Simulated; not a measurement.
# LaOF (PbFCl type): bands and what follows from them, part 2 of 3

What do the bands of LaOF (PbFCl type) imply? The runs give effective masses.

DFT PBE with spin–orbit coupling, plane waves, PAW. Earlier steps stand in the parts before.

**3. Levels about the band edges**

File input.yaml:

```yaml
crystal:
  lattice:
    - [4.020488483, 0.0, 0.0]
    - [0.0, 4.020488483, 0.0]
    - [0.0, 0.0, 6.0171757314]
  atoms:
    - { symbol: La, position: [0.5, 0.0, 0.2060346902] }
    - { symbol: La, position: [0.0, 0.5, 0.7939653098] }
    - { symbol: O, position: [0.0, 0.0, 0.0] }
    - { symbol: O, position: [0.5, 0.5, 0.0] }
    - { symbol: F, position: [0.5, 0.0, 0.6097578263] }
    - { symbol: F, position: [0.0, 0.5, 0.3902421737] }
basis:
  ecutwfc: 420
  ecutrho_ratio: 4
kpoints:
  mp_grid: { grid: [6, 6, 4] }
hamiltonian:
  xc: pbe
scf:
  occupations: { method: gaussian, width: 0.05 }
output:
  forces: true
  stress: true
  eigenvalues: true
  populations: true
  hubbard: { sites: [{ species: La, l: f }] }
  eigenstates:
    kpoints:
      - [0.25, 0.25, -0.5]
      - [0.257678567, 0.25, -0.5]
      - [0.242321433, 0.25, -0.5]
      - [0.25, 0.257678567, -0.5]
      - [0.25, 0.242321433, -0.5]
      - [0.25, 0.25, -0.488508041]
      - [0.25, 0.25, -0.511491959]
      - [0.255429567, 0.255429567, -0.5]
      - [0.244570433, 0.244570433, -0.5]
      - [0.255429567, 0.25, -0.491873958]
      - [0.244570433, 0.25, -0.508126042]
      - [0.25, 0.255429567, -0.491873958]
      - [0.25, 0.244570433, -0.508126042]
      - [0.254433223, 0.254433223, -0.493365114]
      - [0.245566777, 0.245566777, -0.506634886]
      - [0.0, 0.0, 0.0]
      - [0.007678567, 0.0, 0.0]
      - [-0.007678567, 0.0, 0.0]
      - [0.0, 0.007678567, 0.0]
      - [0.0, -0.007678567, 0.0]
      - [0.0, 0.0, 0.011491959]
      - [0.0, 0.0, -0.011491959]
      - [0.005429567, 0.005429567, 0.0]
      - [-0.005429567, -0.005429567, 0.0]
      - [0.005429567, 0.0, 0.008126042]
      - [-0.005429567, 0.0, -0.008126042]
      - [0.0, 0.005429567, 0.008126042]
      - [0.0, -0.005429567, -0.008126042]
      - [0.004433223, 0.004433223, 0.006634886]
      - [-0.004433223, -0.004433223, -0.006634886]
    de_dk: true
    e_range: [-2.79050770971, 2.799975861362]
magnetization:
  noncollinear: true
  spin_orbit: true
```

Command:

```
> dft run input.yaml --threads 8 --pin off --max-ram 15360MiB --backend cpu --events-out ev --progress --plain --runs-dir out
```

The log of the run:

```text
Warning: RAYON_NUM_THREADS=8 ignored (pool sized by the plan → 8); use --threads N
La: projections on atomic orbitals take those of the free atom [Kr 4d10] 4f0 5s2 5p6 5d1 6s2, of charge +0.00 (hamiltonian.pseudopotentials.projection_atoms); the dataset's partial waves leave at most 8.5e-6 of an orbital's norm unspanned inside its sphere
Engine: dft, aarch64-unknown-linux-gnu
Pseudopotentials: kind: paw_fr
Pseudopotential: La, paw_fr, valence charge 11, recommended cutoff 420 eV (normal), La.paw#standard-fr
Pseudopotential: O, paw_fr, valence charge 6, recommended cutoff 420 eV (normal), O.paw#standard-fr
Pseudopotential: F, paw_fr, valence charge 7, recommended cutoff 420 eV (normal), F.paw#standard-fr
Functional definition: PBE
  parameter kappa = 0.804
  parameter beta = 0.06672455060314922
  exchange = pbe_x(kappa = kappa, mu = beta*pi^2/3)
  correlation = pbe_c(beta = beta)
non-collinear run that drives no moment, with spin-orbit: no starting moment large enough to seed its density (crystal.atoms[].spin), no starting occupations that ask for one, no magnetisation constraint and no magnetic field, so the semilocal B_xc is pinned to zero
Crystal: 6 atoms, lattice volume = 97.264 Å³
Basis set: ecut = 420 eV, 1893 PW (Γ), exchange–correlation on 54×54×90 points (8 copies of the dense FFT grid, shifted against one another)
Bands: 60, of which v1, the nominal top of the filled ones, is band 48 counted from 1 (47 counted from 0)
Symmetry: 16 space group operations + 16 with time reversal
Magnetic group: BNS 129.412 (UNI 1072), of the structure as read, at distance tolerance 4.6e-5 Å
k-points: 30 of 144
Projection manifold: j_resolved (fully-relativistic pseudo-atomic orbitals)
Non-local potential: La, projectors of the file, l = 0: 3, l = 1: 4, l = 2: 4, l = 3: 6
Non-local potential: O, projectors of the file, l = 0: 2, l = 1: 4, l = 2: 2
Non-local potential: F, projectors of the file, l = 0: 2, l = 1: 4, l = 2: 2
PAW form: soft (Blöchl's): semilocal exchange-correlation on the pseudo side does not see the compensation charge
PAW one-centre angular grid: La, 590 points (default); XC on 64 Gauss nodes
PAW one-centre angular grid: O, 110 points (default); XC on 64 Gauss nodes
PAW one-centre angular grid: F, 110 points (default); XC on 64 Gauss nodes
Initial density: superposition of atomic densities (chi_scale 0.1, normalization cell, long waves kept (reshape's long-wave potential 0.13 eV rms))
Initial wavefunctions: pseudopotential atomic-orbital guess
Functional: x = pbe(κ = 0.804, μ = 0.2195149727645171), c = pbe(β = 0.06672455060314922)
SCF iter   1: F=—  HF=-15292.290616 eV  |F-HF|=—  |Δ(HF+E_count)|=         —  Δρ=5.17e-1  dr2=3.93e2  dr2_m=0.00e0 (ungated)  ethr=3.10e-3  |M|=0.00e0 ∫|m|=0.00e0 μB  |m|>n=0.0e0 m-floor=0.0e0 τ_xc=0.0e0  β_m=0.30  ⟨swp⟩=4.0  Hψ=4793  notcnv=0
preconditioner: auto → Kerker (q_TF=auto, 2.425 Å⁻¹)  [metal: Δε(μ)=0.017 eV  Ē_g=10.649 eV  σ=0.050 eV  W_gap=0.19  n_scr=20 (ndim 8)  ℏωp=25.0 eV  f_vac=0.000  D(μ)=24.43/eV (n_scr^D=504)]
spin=Noncollinear: Kerker preconditioning applied to the charge; magnetization (m_x, m_y, m_z) channels mix plain (no charge-response kernel on spin).
SCF iter   2: F=—  HF=-15280.875024 eV  |F-HF|=—  |Δ(HF+E_count)|=    1.14e1  Δρ=1.63e-1  dr2=2.02e1  dr2_m=0.00e0 (ungated)  ethr=3.10e-3  |M|=0.00e0 ∫|m|=0.00e0 μB  |m|>n=0.0e0 m-floor=0.0e0 τ_xc=0.0e0  β_m=0.27  ⟨swp⟩=15.3  Hψ=7721  notcnv=0  defer=48
preconditioner: auto → Resta (q_TF=auto, 2.425 Å⁻¹)  ε∞=3.6  [insulator: Δε(μ)=7.336 eV  Ē_g=15.576 eV  σ=0.050 eV  W_gap=1.00  n_scr=20 (ndim 8)  ℏωp=25.0 eV  f_vac=0.000  D(μ)=0.00/eV (n_scr^D=0)  ε∞_Penn≈3.6]
spin=Noncollinear: Resta preconditioning applied to the charge; magnetization (m_x, m_y, m_z) channels mix plain (no charge-response kernel on spin).
SCF iter   3: F=—  HF=-15276.845907 eV  |F-HF|=—  |Δ(HF+E_count)|=    4.03e0  Δρ=9.39e-2  dr2=7.36e0  dr2_m=0.00e0 (ungated)  ethr=3.10e-3  |M|=0.00e0 ∫|m|=0.00e0 μB  |m|>n=0.0e0 m-floor=0.0e0 τ_xc=0.0e0  β_m=0.53  ⟨swp⟩=5.3  Hψ=2107  notcnv=0  defer=140
SCF iter   4: F=—  HF=-15274.579125 eV  |F-HF|=—  |Δ(HF+E_count)|=    2.27e0  Δρ=1.83e-2  dr2=3.56e-1  dr2_m=0.00e0 (ungated)  ethr=3.10e-3  |M|=0.00e0 ∫|m|=0.00e0 μB  |m|>n=0.0e0 m-floor=0.0e0 τ_xc=0.0e0  β_m=0.63  ⟨swp⟩=9.3  Hψ=2828  notcnv=0  defer=204
SCF iter   5: F=—  HF=-15274.523658 eV  |F-HF|=—  |Δ(HF+E_count)|=   5.55e-2  Δρ=6.85e-3  dr2=6.20e-2  dr2_m=0.00e0 (ungated)  ethr=7.41e-4  |M|=0.00e0 ∫|m|=0.00e0 μB  |m|>n=0.0e0 m-floor=0.0e0 τ_xc=0.0e0  β_m=0.68  ⟨swp⟩=8.0  Hψ=2369  notcnv=0  defer=272
SCF iter   6: F=—  HF=-15274.526103 eV  |F-HF|=—  |Δ(HF+E_count)|=   2.44e-3  Δρ=5.42e-3  dr2=3.60e-2  dr2_m=0.00e0 (ungated)  ethr=1.29e-4  |M|=0.00e0 ∫|m|=0.00e0 μB  |m|>n=0.0e0 m-floor=0.0e0 τ_xc=0.0e0  β_m=0.71  ⟨swp⟩=5.9  Hψ=1711  notcnv=0  defer=226
SCF iter   7: F=—  HF=-15274.526802 eV  |F-HF|=—  |Δ(HF+E_count)|=   6.99e-4  Δρ=3.44e-3  dr2=1.54e-2  dr2_m=0.00e0 (ungated)  ethr=7.49e-5  |M|=0.00e0 ∫|m|=0.00e0 μB  |m|>n=0.0e0 m-floor=0.0e0 τ_xc=0.0e0  β_m=0.84  ⟨swp⟩=3.9  Hψ=1265  notcnv=0  defer=196
SCF iter   8: F=—  HF=-15274.524099 eV  |F-HF|=—  |Δ(HF+E_count)|=   2.70e-3  Δρ=1.99e-3  dr2=6.13e-3  dr2_m=0.00e0 (ungated)  ethr=3.20e-5  |M|=0.00e0 ∫|m|=0.00e0 μB  |m|>n=0.0e0 m-floor=0.0e0 τ_xc=0.0e0  β_m=0.92  ⟨swp⟩=5.0  Hψ=1436  notcnv=0  defer=186
SCF iter   9: F=—  HF=-15274.522677 eV  |F-HF|=—  |Δ(HF+E_count)|=   1.42e-3  Δρ=1.23e-3  dr2=2.28e-3  dr2_m=0.00e0 (ungated)  ethr=1.28e-5  |M|=0.00e0 ∫|m|=0.00e0 μB  |m|>n=0.0e0 m-floor=0.0e0 τ_xc=0.0e0  β_m=0.96  ⟨swp⟩=4.5  Hψ=1491  notcnv=0  defer=178
SCF iter  10: F=—  HF=-15274.521787 eV  |F-HF|=—  |Δ(HF+E_count)|=   8.90e-4  Δρ=8.22e-5  dr2=5.46e-6  dr2_m=0.00e0 (ungated)  ethr=4.75e-6  |M|=0.00e0 ∫|m|=0.00e0 μB  |m|>n=0.0e0 m-floor=0.0e0 τ_xc=0.0e0  β_m=0.98  ⟨swp⟩=5.2  Hψ=1870  notcnv=0  defer=210
SCF iter  11: F=—  HF=-15274.521807 eV  |F-HF|=—  |Δ(HF+E_count)|=   1.99e-5  Δρ=1.47e-5  dr2=2.75e-7  dr2_m=0.00e0 (ungated)  ethr=1.14e-8  |M|=0.00e0 ∫|m|=0.00e0 μB  |m|>n=0.0e0 m-floor=0.0e0 τ_xc=0.0e0  β_m=0.99  ⟨swp⟩=2.6  Hψ=1639  notcnv=0  defer=170
SCF iter  12: F=—  HF=-15274.521899 eV  |F-HF|=—  |Δ(HF+E_count)|=   9.26e-5  Δρ=5.41e-6  dr2=2.29e-8  dr2_m=0.00e0 (ungated)  ethr=5.74e-10  |M|=0.00e0 ∫|m|=0.00e0 μB  |m|>n=0.0e0 m-floor=0.0e0 τ_xc=0.0e0  β_m=1.00  ⟨swp⟩=2.2  Hψ=1581  notcnv=0  defer=168
SCF iter  13: F=—  HF=-15274.521899 eV  |F-HF|=—  |Δ(HF+E_count)|=   2.14e-8  Δρ=8.91e-7  dr2=8.42e-10  dr2_m=0.00e0 (ungated)  ethr=4.78e-11  |M|=0.00e0 ∫|m|=0.00e0 μB  |m|>n=0.0e0 m-floor=0.0e0 τ_xc=0.0e0  β_m=1.00  ⟨swp⟩=2.1  Hψ=1508  notcnv=0  defer=168
SCF iter  14: F=—  HF=-15274.521899 eV  |F-HF|=—  |Δ(HF+E_count)|=  4.42e-10  Δρ=5.08e-7  dr2=1.99e-10  dr2_m=0.00e0 (ungated)  ethr=1.75e-12  |M|=0.00e0 ∫|m|=0.00e0 μB  |m|>n=0.0e0 m-floor=0.0e0 τ_xc=0.0e0  β_m=0.89  ⟨swp⟩=2.2  Hψ=1518  notcnv=0  defer=168
SCF iter  15: F=-15274.521899 eV  HF=-15274.521899 eV  |F-HF|=5.46e-12  |Δ(HF+E_count)|=  2.73e-11  Δρ=7.82e-8  dr2=5.89e-12  dr2_m=0.00e0 (ungated)  ethr=1.00e-12  |M|=0.00e0 ∫|m|=0.00e0 μB  |m|>n=0.0e0 m-floor=0.0e0 τ_xc=0.0e0  ⟨swp⟩=26.3  Hψ=9101  notcnv=0
SCF 1 converged in 15 iterations: F = -15274.521899 eV  dr2 = 5.89e-12
NSCF: frozen V_eff on 30 k-points
SCF converged after 15 iterations
Magnetization: |M| = 0.0000 μB,  M = (+0.0000, +0.0000, +0.0000) μB
Absolute magnetization: 0.0000 μB (∫|m|)
  site 0: m = (+0.0000, +0.0000, +0.0000) μB, |m| = 0.0000 μB  (R = 0.97 Å)
  site 1: m = (+0.0000, +0.0000, +0.0000) μB, |m| = 0.0000 μB  (R = 0.97 Å)
  site 2: m = (+0.0000, +0.0000, +0.0000) μB, |m| = 0.0000 μB  (R = 0.97 Å)
  site 3: m = (+0.0000, +0.0000, +0.0000) μB, |m| = 0.0000 μB  (R = 0.97 Å)
  site 4: m = (+0.0000, +0.0000, +0.0000) μB, |m| = 0.0000 μB  (R = 1.00 Å)
  site 5: m = (+0.0000, +0.0000, +0.0000) μB, |m| = 0.0000 μB  (R = 1.00 Å)
Free energy (F): -15274.521899 eV
Harris-Foulkes:  -15274.521899 eV  (|F-HF|=5.46e-12)
Internal energy: -15274.521899 eV  (E = F + TS)
E sigma→0 (E₀):  -15274.521899 eV
Fermi energy:    10.014968 eV
--- Per-component energies (eV) ---
  E_band       = -95.109355
  E_kinetic    = 1150.821704
  E_local      = -2461.929564  (includes V_loc(G=0)·N_el)
  E_nonlocal   = 434.573933
  E_hartree    = 902.896802
  E_xc         = -589.162586
  E_vxc        = -692.090126  (∫ρ·V_xc dr)
  E_paw        = -11560.913282  (= ΣΔE_a)
  E_vpaw       = -332.287953  (= ΣTr[D̂ρ^β])
  E_aug_tail   = 0.008966  (compensation charges beyond the density's cutoff)
  E_ewald      = -3150.817872
  E_smearing   = -0.000000  (= −TS)
  E_closure    = -0.000000  (closes the sum)
  Σ components = -15274.521899   (vs F -15274.521899, Δ=0.00e0)
--- Forces (eV/Å), atoms counted from 1 ---
  atom   1  La    -0.00000000     0.00000000    -0.00118397
  atom   2  La     0.00000000     0.00000000     0.00118397
  atom   3  O      0.00000000     0.00000000    -0.00000000
  atom   4  O     -0.00000000     0.00000000     0.00000000
  atom   5  F      0.00000000     0.00000000    -0.00431953
  atom   6  F     -0.00000000     0.00000000     0.00431953
  max |Σ_I F_I| component: 8.67e-19 eV/Å
--- Stress (GPa, compression-positive) ---
        0.747328       0.000000      -0.000000
        0.000000       0.747328      -0.000000
       -0.000000      -0.000000       0.681358
  P = ⅓ Tr σ = 0.7253 GPa (7.253 kbar)
--- Band table (eV; the first three rows and the last of 30) ---
  k-point 0: bands = ["-21.8502", "-21.8502", "-21.6005", "-21.6005", "-13.4893", "-13.4893", "-13.2873", "-13.2873", "-9.0851", "-9.0851", "-7.5819", "-7.5819", "-6.9115", "-6.9115", "-6.7470", "-6.7470", "-5.0344", "-5.0344", "-4.4621", "-4.4621", "-4.4440", "-4.4440", "-3.4491", "-3.4491", "4.7096", "4.7096", "4.7459", "4.7459", "4.8832", "4.8832", "4.9106", "4.9106", "5.4455", "5.4455", "5.4848", "5.4848", "5.7967", "5.7967", "6.1017", "6.1017", "6.2752", "6.2752", "6.3203", "6.3203", "7.5034", "7.5034", "7.5652", "7.5652", "12.2149", "12.2149", "12.3872", "12.3872", "12.8744", "12.8744", "12.9960", "12.9960", "13.1246", "13.1246", "13.1555", "13.1555"]
  k-point 1: bands = ["-21.8364", "-21.8364", "-21.6149", "-21.6149", "-13.4897", "-13.4897", "-13.2968", "-13.2968", "-9.0696", "-9.0696", "-7.5818", "-7.5818", "-6.9045", "-6.9045", "-6.7346", "-6.7346", "-5.0099", "-5.0099", "-4.4733", "-4.4733", "-4.4343", "-4.4343", "-3.4839", "-3.4839", "4.4561", "4.4561", "4.7140", "4.7140", "4.7599", "4.7599", "5.1623", "5.1623", "5.4622", "5.4622", "5.5069", "5.5069", "5.7780", "5.7780", "6.0528", "6.0528", "6.2531", "6.2531", "6.3410", "6.3410", "7.5574", "7.5574", "7.6275", "7.6275", "12.3792", "12.3792", "12.5327", "12.5327", "12.8742", "12.8742", "12.9652", "12.9652", "13.0768", "13.0768", "13.1340", "13.1340"]
  k-point 2: bands = ["-21.8205", "-21.8205", "-21.6313", "-21.6313", "-13.4893", "-13.4893", "-13.3070", "-13.3070", "-9.0538", "-9.0538", "-7.5816", "-7.5816", "-6.8980", "-6.8980", "-6.7221", "-6.7221", "-4.9824", "-4.9824", "-4.5055", "-4.5055", "-4.4047", "-4.4047", "-3.5203", "-3.5203", "4.2457", "4.2457", "4.7223", "4.7223", "4.7784", "4.7784", "5.1881", "5.1881", "5.4671", "5.4671", "5.5162", "5.5162", "5.7603", "5.7603", "6.0328", "6.0328", "6.2021", "6.2021", "6.4010", "6.4010", "7.6061", "7.6061", "7.6817", "7.6817", "12.6059", "12.6059", "12.7535", "12.7535", "12.8192", "12.8192", "12.9309", "12.9309", "12.9792", "12.9792", "13.1277", "13.1277"]
  k-point 29: bands = ["-21.6192", "-21.6192", "-21.6192", "-21.6192", "-13.3868", "-13.3868", "-13.3868", "-13.3868", "-9.4613", "-9.4613", "-9.4613", "-9.4613", "-6.6309", "-6.6309", "-6.6309", "-6.6309", "-4.8954", "-4.8954", "-4.8954", "-4.8954", "-3.2020", "-3.2020", "-3.2020", "-3.2020", "4.3247", "4.3247", "4.3247", "4.3247", "4.4910", "4.4910", "4.4910", "4.4910", "5.5429", "5.5429", "5.5429", "5.5429", "6.9524", "6.9524", "6.9524", "6.9524", "7.2601", "7.2601", "7.2601", "7.2601", "7.5206", "7.5206", "7.5206", "7.5206", "12.8921", "12.8921", "12.8921", "12.8921", "12.9668", "12.9668", "12.9668", "12.9668", "13.0749", "13.0749", "13.0749", "13.0749"]
--- Löwdin populations: 6 sites ---
  site symbol       q [e]
     0     La      9.9639
     1     La      9.9639
     2      O      6.4962
     3      O      6.4962
     4      F      7.4888
     5      F      7.4888
  spilling = 0.002127 (of n_electrons = 48.000000)
--- Occupation matrices: 2 shells (Löwdin-built; ε = 2.00e-2, provisional) ---
  La0 f_4F: site group C4v (4mm)
  La0 f_4F spinor Tr n = 0.2866  λ = 0.014 0.014 0.015 0.015 0.015 0.015 0.021 0.021 0.022 0.022 0.022 0.022 0.033 0.033  [14× z3 0.14 E3/2(0.57)]
  La1 f_4F: site group C4v (4mm)
  La1 f_4F spinor Tr n = 0.2866  λ = 0.014 0.014 0.015 0.015 0.015 0.015 0.021 0.021 0.022 0.022 0.022 0.022 0.033 0.033  [14× z3 0.14 E3/2(0.57)]
  Tr n, λ and their labels are of the run-group-symmetrised matrices; stabiliser: 32 of 32 elements of G0×{1,Θ} (closed), max defect 1.6e-16 at τ = 4.2e-3
```

It took 35 s on 8 threads of Arm Neoverse N1, shared host; peak memory 1.3 GiB.

This gives: volume 16.211 Å³/atom, pressure 0.73 GPa, gap on the mesh 4.40 eV.

(Part 2 of 3 ends here.)
